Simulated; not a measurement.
# A series in volume per atom on Cu₂O₃

All results are calculated (development build). Equation of state of a cubic crystal from periodic Kohn-Sham density functional theory without spin; pressure corrected for the finite basis.

Cell of the first row (space group Pn-3m, No. 224):
```
Cu2O3
1.0
      4.6038     0.0000     0.0000
      0.0000     4.6038     0.0000
      0.0000     0.0000     4.6038
Cu O
4 6
Direct
  0.25000 0.25000 0.25000
  0.75000 0.75000 0.25000
  0.75000 0.25000 0.75000
  0.25000 0.75000 0.75000
  0.50000 0.00000 0.00000
  0.00000 0.50000 0.00000
  0.00000 0.00000 0.50000
  0.50000 0.50000 0.00000
  0.50000 0.00000 0.50000
  0.00000 0.50000 0.50000
```

Settings of every row: formula Cu2O3; structure type cubic X2O3; functional PBE; spin treatment none; k mesh 12x12x12; occupation method fermi-dirac; occupation width 0.061225619 eV; wave cutoff 420 eV; datasets soft-1 PAW; density cutoff ratio 4.

Limits: a cubic model structure, not a phase known at ambient conditions; modest k-mesh, values are not fully converged in k; no spin polarisation, a magnetic state may lie lower.

| row | volume per atom (Å³) | pressure (GPa) | energy above lowest point (meV/atom) |
| --- | --- | --- | --- |
| 1 | 9.758 | 11.674 | 21.55 |
| 2 | 9.965 | 7.359 | 9.28 |
| 3 | 10.173 | 3.509 | 2.28 |
| 4 | 10.38 | ? | ? |
| 5 | 10.588 | -2.987 | 1.93 |
| 6 | 10.796 | -5.716 | 7.6 |
| 7 | 11.003 | -8.146 | 16.61 |

Question: what pressure should row 4 give?

Worked fit of pressure. Take u = (V_r/V)^(2/3) − 1 with V_r = 10.38 Å³ an atom, which is twice the finite (Eulerian) strain; such expansions in the strain, on which the Birch-Murnaghan equation of state is built, carry the rest volume and the bulk modulus. The shown rows have u = 0.04206, 0.02757, 0.01352, -0.01314, -0.02586, -0.03811. Least squares give pressure = 0.083 + 242.971 × u + 740.89 × u² + 809 × u³ GPa; a parabola predicts inner rows, each left out in turn, worse (root mean square 0.018 against 0.007 GPa). The rows lie off it by 0.001, -0.003, 0.004, -0.003, 0.003, -0.001. The pressure vanishes at u = -0.0003, or V = 10.39 Å³ an atom, and there the bulk modulus at fixed shape and fractions is B = −V dP/dV = (2/3)(1 + u) dP/du = 162 GPa. The withheld row has u = 0, so the fit gives 0.083 + 242.971 × (0) + 740.89 × (0)² + 809 × (0)³ = 0.083 GPa.

The calculation gave 0.075 GPa. The fit lies 0.008 GPa (11 % of the value, 0.04 % of the column's range) above it; its largest miss of a shown row is 0.004 GPa.

The other values of row 4: energy above lowest point 0 meV/atom.
